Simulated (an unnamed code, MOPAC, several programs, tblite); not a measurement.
Energy against volume for SrBr2 built on the fluorite prototype, at fixed shape and fractional coordinates, computed by several methods (PBE and r2SCAN, where shown, with plane waves in the unnamed code); the cell shown is that of r2SCAN. Space group Fm-3m (No. 225), cubic; conventional cell a = 7.405 Å, 33.84 Å³ an atom. Sr is surrounded by 8 Br at 3.21 Å; Br is surrounded by 4 Sr at 3.21 Å. Spin-unpolarised throughout. Whether this structure exists isn't addressed. Energies count from each curve's lowest point; fits are third-order Birch-Murnaghan.

```xyz
3
Lattice="0.0000 3.7026 3.7026 3.7026 0.0000 3.7026 3.7026 3.7026 0.0000" Properties=species:S:1:pos:R:3 pbc="T T T"
Sr    0.0000    0.0000    0.0000
Br    1.8513    1.8513    1.8513
Br    5.5538    5.5538    5.5538
```

light PBE (260 eV, its own mesh), on the shape of the cell shown:
```tsv
V (Å³/atom)	E (meV/atom)
31.132	44.52
32.485	20.93
33.839	0.00
35.193	7.95
36.546	10.16
37.900	25.41
```
The points scatter about a smooth fit, as a low cutoff and a light mesh can make them, so no fit is quoted.

r2SCAN, on the shape of its own relaxed cell:
```
V (Å³/atom)  E (meV/atom)
     31.809         13.14
     32.824          3.10
     33.839          0.00
     34.854          2.76
     35.869         10.50
```
V₀ = 33.84 Å³ an atom and B₀ = 31 GPa.

PBE, on the shape of its own relaxed cell:
```tsv
V (Å³/atom)	E (meV/atom)
32.367	12.70
33.400	3.15
34.433	0.00
35.466	2.26
36.499	9.11
```
V₀ = 34.49 Å³ an atom and B₀ = 28 GPa.

GFN2-xTB (tblite), on the shape of the cell shown, as a cluster of 96 atoms at the zone centre:
```tsv
V (Å³/atom)	E (meV/atom)
29.778	51.15
31.809	14.11
33.839	0.00
35.869	3.12
37.900	18.42
```
V₀ = 34.42 Å³ an atom and B₀ = 21 GPa.

PM7 (MOPAC), on the shape of the cell shown, as a cluster of 96 atoms at the zone centre:
```csv
V (Å³/atom),E (meV/atom)
29.778,0.00
31.809,112.27
33.839,241.76
35.869,356.42
37.900,453.58
```
The lowest point is an end point, so the minimum isn't bracketed.

Wall times, where recorded: PBE single point in the unnamed code (11 runs, 3 atoms), 0.21 to 0.5 s each on 2 threads; r2SCAN single point in the unnamed code (5 runs, 3 atoms), 1.3 s each on 2 threads. They ran on Intel Xeon 6975P-C (Granite Rapids). The hosts were shared, so the times are rough. The unnamed code was a development build.
